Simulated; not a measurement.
Here is an unrelaxed guess for Al₃Cu₂.

```
Al Cu
1.0
     2.74056    0.00000    0.00000
    -1.37028    2.37339    0.00000
     0.00000    0.00000   22.26576
Al Cu
6 4
Direct
  0.33333 0.66667 0.75000
  0.33333 0.66667 0.15000
  0.33333 0.66667 0.35000
  0.66667 0.33333 0.85000
  0.66667 0.33333 0.25000
  0.66667 0.33333 0.65000
  0.33333 0.66667 0.95000
  0.33333 0.66667 0.55000
  0.66667 0.33333 0.05000
  0.66667 0.33333 0.45000
```

Theory: DFT PBE, scalar-relativistic, plane waves, PAW. Settings: cutoff 420 eV, Γ-centred mesh 6×6×1 on the computed 10-atom cell, Gaussian smearing of 0.10 eV; no spin polarisation.

Energies over the elements count from the elements' standard structures at the same level, with no fitted energy shifts.

**Question.** How far from equilibrium is it?

**Answer.** The pressure is 0.8 GPa (the mean over three directions, positive in compression), the largest force is 0.99 eV/Å, and the energy is +0.06 eV/atom against the elements. The shortest distance is 2.73 Å.

**Question.** Is it a good guess?

**Answer.** A good one: relaxing gains under 0.1 eV/atom (the start's value is from the coarse mesh, so the gain is rough) in 12 ionic steps and ends at −0.01 eV/atom on the finer mesh. The symmetry stays P6_3/mmc (No. 194). The volume per atom stays near 14.5 Å³. The shortest distance goes from 2.73 Å (Al–Cu, Al–Al and Cu–Cu) to 2.57 Å (Cu–Cu). Conventional cell: a = 2.778 Å, c = 21.775 Å. Al on a site of symmetry -6m2 is surrounded by 12 Al at 2.78–2.90 Å; around Al on a site of symmetry 3m lie 3 Cu at 2.58 Å and 9 Al at 2.78–2.90 Å; around Cu lie 3 Cu at 2.57 Å, 3 Al at 2.58 Å and 6 Cu at 2.78 Å.

The last run used an 18×18×2 mesh (in the run's order of axes) for its 10-atom cell and Gaussian smearing of 0.10 eV. For metals, differences of a few meV/atom aren't resolved. The relaxation can't lower the symmetry of the start, and the grade says only how near the guess is to its own end. Symmetry constrained the relaxation, so the result can be a saddle point. Another cell of Al3Cu2 relaxed alike, in P-6m2, lies 79 meV/atom lower, so this cell isn't the stable form at this level.

Wall times with 10 atoms in the input, where recorded: PBE single point, 4 s; PBE cell relaxation (3 runs), 24 s to 6.6 min each. They ran on one thread of Arm Neoverse V2. Launch command: `dft run input.yaml --threads 1 --pin off --max-ram 2560MiB --backend cpu --events-out ev --progress --plain --runs-dir out`. This isn't a like-for-like benchmark. The hosts were shared, so the times are rough. The program was a development build.
